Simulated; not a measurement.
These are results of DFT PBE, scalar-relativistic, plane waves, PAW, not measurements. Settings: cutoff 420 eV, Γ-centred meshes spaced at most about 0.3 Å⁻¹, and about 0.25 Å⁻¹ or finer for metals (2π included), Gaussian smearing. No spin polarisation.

Temperature and zero-point effects are left out.

Question: Which of these relaxed structures of Nb2PdSe5 is the lowest in energy?
A. Space group Immm (No. 71), orthorhombic, a = 4.732 Å, b = 7.376 Å, c = 11.428 Å. Nb is surrounded by 4 Se at 2.52–2.56 Å, 2 Pd at 2.79 Å and 1 Nb at 2.97 Å; around Pd lie 2 Se at 2.47 Å, 4 Nb at 2.79 Å and 4 Se at 3.12 Å; Se on a site of symmetry m2m has 2 Nb at 2.52 Å, 2 Se at 2.89 Å and 2 Pd at 3.12 Å; around Se on a site of symmetry mm2 lie 1 Pd at 2.47 Å and 2 Nb at 2.56 Å; 1 more site not described.
B. Space group Immm (No. 71), orthorhombic, a = 5.296 Å, b = 6.263 Å, c = 12.746 Å. Around Nb on its first site lie 6 Se at 2.55–2.65 Å and 2 Nb at 3.13 Å; around Nb on its second site lie 4 Se at 2.53 Å, 2 Pd at 2.65 Å and 2 Nb at 3.13 Å; Pd has 2 Nb at 2.65 Å, 2 Se at 3.13 Å and 8 Se at 3.66 Å; around Se on a site of symmetry m lie 2 Nb at 2.53–2.55 Å; 1 more site not described.

Answer: A. The other, B, lies 36 meV/atom higher. Counting Se atoms around Nb and Pd (those within 1.25 times the shortest such distance or 1.15 times the sum of covalent radii, 1.27 where that leaves under three; a plus sign parts nearer from farther groups; the shortest distance is added where it exceeds 1.18 times the sum of covalent radii; a slash parts the counts of unlike sites): A has Nb 4, Pd 2+4; B has Nb 4/6, Pd 2+8 from 3.1 Å. Both come from invented guesses. The lowest form computed isn't among them: it has space group P31m (No. 157), 36.3 Å³/atom and lies 116 meV/atom below the best shown.

Weakly bound directions are ill-defined at this level, which has no dispersion term (Immm at 24.9 Å³/atom, Immm at 26.4 Å³/atom), and this can change margins and order among such cells. Cells relaxed within their symmetry can be saddle points. Some structure types and database cells were kept out of the candidates from the start, so a known form may be missing.
